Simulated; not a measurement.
## Stability of a relaxed cell of AgS

Atoms and cell were relaxed at zero pressure (2.0 % in volume from the start). The relaxed cell:

```
Ag S
1.0
     0.00000    2.64108    2.64108
     2.64108    0.00000    2.64108
     2.64108    2.64108    0.00000
Ag S
1 1
Cartesian
  2.6411 2.6411 2.6411
  0.0000 0.0000 0.0000
```

Space group Fm-3m (No. 225); conventional cell a = 5.282 Å, b = 5.282 Å, c = 5.282 Å, α = 90.00°, β = 90.00°, γ = 90.00°.

All energies were calculated with an electronic-structure code (PBE; 420 eV; 8×8×8 Γ-centred mesh; fermi-dirac occupations of width 0.050 eV). Spin: none; no U, no spin-orbit coupling.

Where does it lie against the elements?

0.078 eV an atom at 0 K against the elements' lowest computed crystals and the free molecules of gases, with no empirical correction.

Is it stable against splitting into other phases?

Among the phases that we computed and relaxed alike, the lowest mixture with other formulas is 25 % S + 75 % Ag$_{2}$S (shares of atoms). The cell lies 126 meV an atom above it, so it would gain by splitting into them.

The start was: a known structure type with other elements put in, at an estimated volume. An invented cell need not be a known compound.

Caveats: an odd electron count without spin, so a state with a moment may lie lower; differences under 20 meV an atom lie within the error of meshes and cutoff; no moments were allowed, so a magnetic state may lie lower; the relaxation keeps the start's symmetry, so a distorted cell may lie lower; a metal without spin among anions, where moments or a distortion may lower the energy.

Time and hardware: the run behind this (2 atoms in its input) took 5.9 s (wall time) on 2 threads of Intel Xeon Platinum 8581C (Emerald Rapids), with a peak memory of 0.37 GiB. Launch command: `dft run input.yaml --threads 2 --pin off --max-ram 2560MiB --backend cpu --events-out ev --progress --plain --runs-dir out`. The host was shared, so the time is rough. The program was a development build.
